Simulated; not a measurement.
# Two states of Li6CoCl8

```
CELL_PARAMETERS angstrom
0.00000 5.13659 5.13659
5.13659 0.00000 5.13659
5.13659 5.13659 0.00000
ATOMIC_POSITIONS crystal
Cl 0.25000 0.25000 0.25000
Cl 0.75000 0.75000 0.75000
Co 0.00000 0.00000 0.00000
Li 0.50000 0.00000 0.00000
Li 0.50000 0.00000 0.50000
Li 0.00000 0.50000 0.50000
Li 0.00000 0.50000 0.00000
Li 0.50000 0.50000 0.00000
Li 0.00000 0.00000 0.50000
Cl 0.75500 0.24500 0.24500
Cl 0.24500 0.75500 0.24500
Cl 0.24500 0.75500 0.75500
Cl 0.75500 0.24500 0.75500
Cl 0.24500 0.24500 0.75500
Cl 0.75500 0.75500 0.24500
```

Level: PBE, with U_eff = 3.2 eV on Co d (all-electron-ortho-atomic projectors); 420 eV; 4×4×4 Γ-centred mesh; fermi-dirac occupations (width 0.1 eV); the program, fixed geometry.

State A: no moments (no spin polarisation). State B: Co3 up (collinear spin).

**Question.** Which state is lower, and how do they differ?

**Answer.** State B is lower by 136.9 meV an atom at zero smearing; in free energy at this smearing B lies -130.3 meV an atom from A.

```tsv
state	free energy (meV/atom)	largest moment in a small sphere (μB)	net moment (μB/cell)	gap on mesh (eV)	pressure (GPa)	largest force (eV/Å)
A	130.3	0.00	0.00	metal	-1.7	0.75
B	0.0	2.65	3.00	2.64	-0.3	0.34
```

Origin: a known structure type with other elements, at an estimated volume, so it need not be a known compound. Caveats: gaps of Fe, Co and Ni magnets come out low on these datasets; odd electron count without spin polarisation, so a magnetic state may lie lower; the Fermi level lies in a narrow band between gaps, which spin or distortion may split.

Timing: of two timed runs behind this (inputs of 15 atoms), the shorter needed 34 s of wall time and the longer 82 s, on 2 threads (processor not recorded). The program was a development build.
